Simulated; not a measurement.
Method: DFT PBE, scalar-relativistic, plane waves, PAW. All cells share a 420 eV cutoff and Γ-centred k meshes spaced at most about 0.3 Å⁻¹ (about 0.25 or finer for metals, 2π included). No spin polarisation.

Each guess is relaxed in cell and atoms at zero pressure, on a coarse mesh first where it starts far from rest and then on a converged one. The steps can't lower the symmetry of the start, but it can rise. Energies are static (0 K, no zero-point motion).

Two unrelaxed guesses for GaS2:

A.

Space group P4/mmm (No. 123). a = 4.563 Å, b = 4.563 Å, c = 3.009 Å, α = 90.00°, β = 90.00°, γ = 90.00°
```csv
atom,site,symmetry,x,y,z
Ga,1a,4/mmm,0.0000,0.0000,0.0000
S,2e,mmm.,0.5000,0.0000,0.5000
```

B.

Space group I4/mcm (No. 140). a = 6.477 Å, b = 6.477 Å, c = 5.275 Å, α = 90.00°, β = 90.00°, γ = 90.00°
```
atom  site  symmetry       x       y       z
  Ga    4a       422  0.0000  0.0000  0.7500
   S    8h      m.2m  0.1611  0.6611  0.5000
```

Question: Where do they end, and which end is lower?

Answer: B ends lower, by 286 meV/atom. A: P4/mmm at 20.9 Å³/atom → P4/mmm at 19.2 Å³/atom; B: I4/mcm at 18.4 Å³/atom → I4/mcm at 19.7 Å³/atom. Counting S atoms around Ga (those within 1.25 times the shortest such distance or 1.15 times the sum of covalent radii, 1.27 where that leaves under three; the shortest distance is added where it exceeds 1.18 times the sum of covalent radii), the end of A has Ga 8 from 2.7 Å and the end of B has Ga 8 from 2.9 Å. The end of B holds S–S pairs (shortest 2.03 Å); in the end of A the shortest S–S distance is 2.86 Å. End of A. Conventional cell: a = 4.048 Å, c = 3.515 Å. Around Ga lie 8 S at 2.68 Å; S is surrounded by 4 Ga at 2.68 Å and 4 S at 2.86 Å. End of B. Conventional cell: a = 5.891 Å, c = 6.815 Å. Around Ga lie 8 S at 2.89 Å and 2 Ga at 3.41 Å; S has 1 S at 2.03 Å and 4 Ga at 2.89 Å.

Ends held by symmetry can be saddle points. Neither end is the lowest form computed: that has space group P-3m1 (No. 164) and lies 97 meV/atom below the better end. In P4/mmm an odd number of electrons in the primitive cell allows no gap without spin; a larger cell or a magnetic state could open one. Some candidate types were left out of the draw beforehand, so a known form may be missing.
